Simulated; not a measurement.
**Equation of state of potassium, fcc**

Level of theory: DFT, RPBE, plane waves (420 eV) with PAW, scalar-relativistic. The PAW files were generated under PBE, with cores re-solved for the functional.

The cell is scaled uniformly from the relaxed one, with fractional coordinates and shape fixed. Energies are extrapolated to zero smearing, pressures are those at the given smearing. Magnetic state: spin not included.

```tsv
V (Å³/atom)	E − E₀ (meV/atom)	P (GPa)
71.373	12.3	0.48
74.618	4.8	0.29
77.862	0.9	0.13
81.106	0.0	-0.01
84.350	1.6	-0.12
87.595	5.2	-0.21
90.839	10.5	-0.28
```

Problem. Fit a third-order Birch-Murnaghan equation.

Solution. V₀ = 80.57 Å³/atom, B₀ = 3.1 GPa, B₀′ = 3.7.

Run times: 7 timed runs behind this (RPBE equation of state) needed 0.44 to 0.68 s of wall time each (median 0.46 s), on 2 threads of AMD EPYC 9R45 (Zen 5). The hosts were shared with other jobs. The program was a development build.
